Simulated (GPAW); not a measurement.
Write an ASE script for GPAW 26.7.0 that does the following.

* Task: single point
* Functional: PBE
* Potentials or basis: GPAW PAW data sets (gpaw-data 1.2.1)
* Cutoff: 800 eV
* Basis: pw
* k mesh: 8 × 8 × 6
* Occupations: fermi-dirac, width 0.05 eV
* Spin: no spin polarisation
* Maxiter: 150

The system is CuO.

```
CELL_PARAMETERS angstrom
3.42205 0.00000 0.00000
0.00000 3.42205 0.00000
0.00000 0.00000 4.26046
ATOMIC_POSITIONS crystal
Cu 0.00000 0.50000 0.00000
Cu 0.50000 0.00000 0.50000
O 0.00000 0.00000 0.25000
O 0.00000 0.00000 0.75000
```

Measurements of this composition are mostly on another form, of space group No. 15.

One way to write it, as run:

run.py

```python
from ase import Atoms
from ase.dft.bandgap import bandgap
from ase.io import write
from ase.units import Bohr, GPa
from gpaw import GPAW, PW
from gpaw.elf import elf_from_dft_calculation

atoms = Atoms(['Cu', 'Cu', 'O', 'O'],
              cell=[[3.42205097, 0.0, 0.0],
                    [0.0, 3.42205097, 0.0],
                    [0.0, 0.0, 4.26046148]],
              scaled_positions=[[0.0, 0.5, 0.0],
                                [0.5, 0.0, 0.5],
                                [0.0, 0.0, 0.25],
                                [0.0, 0.0, 0.75]],
              pbc=True)

calc = GPAW(mode=PW(800),
            xc='PBE',
            kpts={'size': (8, 8, 6), 'gamma': True},
            occupations={'name': 'fermi-dirac', 'width': 0.05},
            nbands=33,
            convergence={'density': 1e-05, 'energy': 1e-05},
            maxiter=150,
            txt='gpaw.txt')
atoms.calc = calc
energy = atoms.get_potential_energy()
forces = atoms.get_forces()
stress = atoms.get_stress()
calc.write('gs.gpw')
write('result.traj', atoms)
print(f'Energy: {energy:.6f} eV')
print('Forces (eV/A):')
print(forces.round(4))
print('Stress (GPa):', (stress / GPa).round(3))
print('Fermi level:', round(calc.get_fermi_level(), 4), 'eV')
print(f'Gap: {bandgap(calc)[0]:.4f} eV, direct: {bandgap(calc, direct=True)[0]:.4f} eV')

# fields on the real-space grid
write('density.cube', atoms, data=calc.get_pseudo_density() * Bohr**3)
write('potential.cube', atoms, data=calc.get_electrostatic_potential())
write('elf.cube', atoms, data=elf_from_dft_calculation(calc).data)
```

Potentials or basis: GPAW PAW data sets (gpaw-data 1.2.1), pw.

Launch:

```sh
$ OMP_NUM_THREADS=1 python run.py
```

It gave:

```json
{"Pressure": "-1.6 GPa", "Band gap on the k mesh": "none (metal or under the smearing width)"}
```

Caveat: with this Cu data set, volumes or pressures lay over 1.5 % or 2 GPa off other programs in two to four cells of ten; the run has no spin polarisation; semilocal functionals often make such compounds metallic where correlation or magnetic order opens a gap, which also shifts bond lengths.

It took 3.1 min on 1 thread of Arm Neoverse V1, with other jobs on the host, peak memory 0.34 GiB.
